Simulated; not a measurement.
Computed with DFT PBE, scalar-relativistic, plane waves, PAW. Several structures of Cd4P were relaxed, and the powder pattern of one of them was computed from 10° to 70° in 2θ (λ = 1.5406 Å; lines under 1 % are left out).

Cu Kα1 powder pattern (kinematic, no thermal factors).
2θ (°) (relative intensity): 24.55 (11), 27.76 (38), 28.97 (41), 32.36 (93), 32.93 (18), 37.39 (100), 40.56 (73), 41.50 (26), 43.15 (17), 43.60 (19), 47.20 (31), 50.67 (4), 52.48 (5), 57.34 (28), 58.44 (12), 59.48 (2), 63.31 (3), 64.88 (6), 65.52 (8), 65.91 (31), 66.87 (7), 67.40 (21), 67.74 (8)

**Question.** Which structure gives it?
A.

```
Cd P
1.0
     3.28242   -4.73461    0.00000
     3.28242    4.73461    0.00000
     0.00000    0.00000    3.89300
Cd P
4 1
Cartesian
  4.7084 0.0000 1.9465
  1.8564 0.0000 1.9465
  3.2824 -2.0595 0.0000
  3.2824 2.0595 0.0000
  0.0000 0.0000 0.0000
```

B.

```
Cd P
1.0
     3.21087    0.00000    0.00000
     0.00000    3.21087    0.00000
     0.00000    0.00000   10.86999
Cd P
4 1
Cartesian
  1.6054 1.6054 9.0080
  1.6054 1.6054 1.8620
  0.0000 1.6054 6.5100
  1.6054 0.0000 4.3600
  0.0000 0.0000 0.0000
```

C.

```
Cd P
1.0
     4.80436    0.00000    0.00000
     1.97648    6.19282    0.00000
     0.19327    2.88396    7.77696
Cd P
8 2
Direct
  0.88706 0.73021 0.54835
  0.95000 0.73110 0.08516
  0.11294 0.26979 0.45165
  0.04999 0.26890 0.91484
  0.49512 0.63014 0.31537
  0.51720 0.71595 0.85158
  0.48280 0.28405 0.14842
  0.50488 0.36986 0.68463
  0.97013 0.98270 0.74264
  0.02987 0.01730 0.25736
```

D.

```
Cd P
1.0
     6.16063    0.00000    0.00000
     0.00000    6.16063    0.00000
     0.00000    0.00000    6.37470
Cd P
8 2
Cartesian
  0.0000 0.0000 0.0000
  3.0803 3.0803 0.0000
  3.0803 0.0000 0.9184
  0.0000 3.0803 5.4563
  1.5402 4.6205 3.1874
  4.6205 1.5402 3.1874
  4.6205 4.6205 3.1874
  1.5402 1.5402 3.1874
  3.0803 0.0000 4.6708
  0.0000 3.0803 1.7039
```

**Answer.** B. Its strongest line, at 2θ = 37.39°, has d = λ/(2 sin θ) = 2.403 Å and is the (1 0 3) reflection of the conventional P-4m2 cell with a = 3.211 Å, c = 10.870 Å. The others have their strongest lines at 29.7° (A); 33.6° (C); 32.2° (D).

The cells needn't be stable.
